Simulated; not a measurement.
A crystal relaxed with r2SCAN has space group R3m:H (No. 160) and a = 3.228 Å, c = 15.709 Å.

```csv
atom,site,x,y,z
Xx,3a,0.6667,0.3333,0.3321
Zn,3a,0.3333,0.6667,0.1675
O,3a,0.3333,0.6667,0.2928
O,3a,0.0000,0.0000,0.1243
```

r2SCAN gives a direct gap of 2.22 eV at Γ. HSE06 gives a direct gap of 3.41 eV at Γ. Meshes: r2SCAN 10×10×10, HSE06 6×6×6. r2SCAN's ε∞ is 3.5 along x and y, 3.4 along z.

Problem. Which element is Xx?
A. Ca
B. Ba
C. Mg
D. Cd

Solution. C. Xx is Mg: an ordered 4-atom cell of MgZnO2 on the zincblende lattice (R3m). Mg has 4 O at 1.96–1.97 Å; Zn has 4 O at 1.97–1.98 Å; O has 3 Mg at 1.96 Å and 1 Zn at 1.97 Å; O has 1 Mg at 1.97 Å and 3 Zn at 1.98 Å.

The cell comes from a prototype generator: it can be a known phase or a hypothetical one. Spin polarisation is off.

Time and hardware: 7 timed runs behind this (inputs of 4 atoms) took 7.8 s to 6.2 min of wall time each (median 64 s), on 2 threads of Arm Neoverse V2. The hosts were shared, so the times are rough. The program was a development build.
